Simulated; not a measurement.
# Charge transition levels of Nb started on an Al site in zincblende AlN

Supercell of 64 atoms (a = 8.755 Å, b = 8.755 Å, c = 8.755 Å, α = 90.00°, β = 90.00°, γ = 90.00°), the single k point (¼, ¼, ¼) without its symmetry partners, the program with PAW and plane waves, without spin–orbit coupling. Each charge state was relaxed with PBEsol; other functionals are single points on PBEsol atoms; where several starts ran, each row takes the lowest. The valence top and gap of the host come from its small cell on a dense mesh, with the band extrema sought between the mesh points, lined up by the mean potential. Energies hold the monopole and alignment terms (assumed dielectric constant 8.5) and put the Fermi level at the host's valence top.

PBEsol (host gap 3.19 eV):

| charge | energy less that of q = +2 (eV) | moment (μB) | nearest atoms to the placed atom or the middle of the vacant sites (Å) |
| --- | --- | --- | --- |
| +2 | 0.000 | 0 (no spin) | N 1.94, N 1.94, N 1.94, N 1.94 |
| +1* | 2.490 | 1.0 | N 1.94, N 1.95, N 2.04, N 2.04 |
| 0* | 5.594 | 0 (no spin) | N 1.93, N 1.94, N 2.12, N 2.12 |
| −1* | 9.252 | 3.0 | N 1.94, N 2.11, N 2.11, N 2.11 |

Task: Where do the PBEsol transition levels lie? A level (q/q′) is [E(q′) − E(q)]/(q − q′).

Result: Among the charges computed, from the valence top: (+2/+1) at 2.49 eV (with a starred state); (+1/0) at 3.10 eV (with a starred state); (0/−1) at 3.66 eV (with a starred state), above the gap.

HSE06 (host gap 4.55 eV):

```tsv
charge	energy less that of q = +2 (eV)	moment (μB)	nearest atoms to the placed atom or the middle of the vacant sites (Å)
+2	0.000	0 (no spin)	N 1.94, N 1.94, N 1.94, N 1.94
+1	3.158	1.0	N 1.94, N 1.95, N 2.04, N 2.04
0	7.332	0 (no spin)	N 1.93, N 1.94, N 2.12, N 2.12
−1	11.854	3.0	N 1.94, N 2.11, N 2.11, N 2.11
```

Task: Where do the HSE06 transition levels lie? A level (q/q′) is [E(q′) − E(q)]/(q − q′).

Result: Among the charges computed, from the valence top: (+2/+1) at 3.16 eV; (+1/0) at 4.17 eV; (0/−1) at 4.52 eV.

r²SCAN (host gap 3.94 eV):

| charge | energy less that of q = +2 (eV) | moment (μB) | nearest atoms to the placed atom or the middle of the vacant sites (Å) |
| --- | --- | --- | --- |
| +2 | 0.000 | 0 (no spin) | N 1.94, N 1.94, N 1.94, N 1.94 |
| +1 | 2.691 | 1.0 | N 1.94, N 1.95, N 2.04, N 2.04 |
| 0 | 6.332 | 0 (no spin) | N 1.93, N 1.94, N 2.12, N 2.12 |

Task: Where do the r²SCAN transition levels lie? A level (q/q′) is [E(q′) − E(q)]/(q − q′).

Result: Among the charges computed, from the valence top: (+2/+1) at 2.69 eV; (+1/0) at 3.64 eV.

Task: By HSE06 the formation energies against the elements at the valence top are -2.86 eV (q = +2), 0.29 eV (q = +1), 4.47 eV (q = 0), 8.99 eV (q = −1). Which of these states is stable with the Fermi level 1.14 eV above the valence top?

Result: E(q) + q·E_F gives -0.58 eV (q = +2), 1.43 eV (q = +1), 4.47 eV (q = 0), 7.85 eV (q = −1), so q = +2 (charges beyond the list could lie lower).

* the charge sits partly or wholly in a band of the host, so this cell can't place a level with this state, and a match or miss with it says little.

A level within a few tenths of an eV of an edge may be shallow, or near the edge only because that functional's gap is too small. A cell of this size at one k point can't place a shallow carrier.

Semilocal functionals tend to spread a hole or an electron that a hybrid traps, and a hybrid on PBEsol atoms lacks the distortion that traps it.

The alignment term reaches 0.47 eV here, and the levels are uncertain by a good part of that.

By PBEsol the host's top filled band at this k point lies 0.08 eV below the valence top and its lowest empty band 0.85 eV above the conduction edge. A charge in those bands shifts the levels by as much, and the point-charge term doesn't apply to it.

A level outside the gap means that one of its two charge states isn't stable for a Fermi level in the gap, in this cell.

Nb in place of Al acts as a deep double donor. With HSE06 and r²SCAN alike, (+2/+1) lies in the upper part of the gap, well clear of the conduction edge, and (+1/0) lies higher still. Nb brings two more valence electrons than Al, so q = +2 corresponds formally to Nb(V) with an empty 4d shell. The next electron probably enters a 4d orbital of e type, which a tetrahedral field puts below the t2 set; the moment of 1.0 μB at q = +1 fits d¹. Repulsion within the d shell then raises the following level.

The neutral state needs care, since its zero moment is imposed, whereas Hund's rule favours a triplet for two electrons in e orbitals. If the triplet is lower, (+1/0) moves deeper into the gap and (0/−1) moves up, so the HSE06 value of 4.52 eV is no evidence of an acceptor level. Nor does the negative formation energy of q = +2 establish solubility, which competing niobium nitrides would limit.

Time and hardware: 26 of the runs behind this took 0.7 s to 3.8 min of wall time each (median 9.3 s), on 7 to 8 threads of Arm Neoverse V2 (where recorded), plus one NVIDIA GB200 or GB300 GPU for 12 of the runs. For example: PBEsol single point (5 runs), 0.7 to 13 s each on 7 to 8 threads, plus one NVIDIA GB300 GPU for 2 of the runs; r2SCAN single point (8 runs), 0.7 to 19 s each on 7 to 8 threads, plus one NVIDIA GB200 or GB300 GPU for 4 of the runs; PBEsol relaxation (3 runs, 64 atoms), 3.8 to 74 s each on 7 to 8 threads, plus one NVIDIA GB200 GPU for one of the runs; HSE06 single point (9 runs), 6.2 s to 3.8 min each on 7 to 8 threads, plus one NVIDIA GB200 or GB300 GPU for 4 of the runs. Launch command of the longest: `dft run in.yaml --threads 7 --pin off --max-ram 13300MiB --runs-dir r --events-out ev --progress --plain`. Each time covers all that its run computed. Some machines were shared, so the times are rough. The program was a development build.
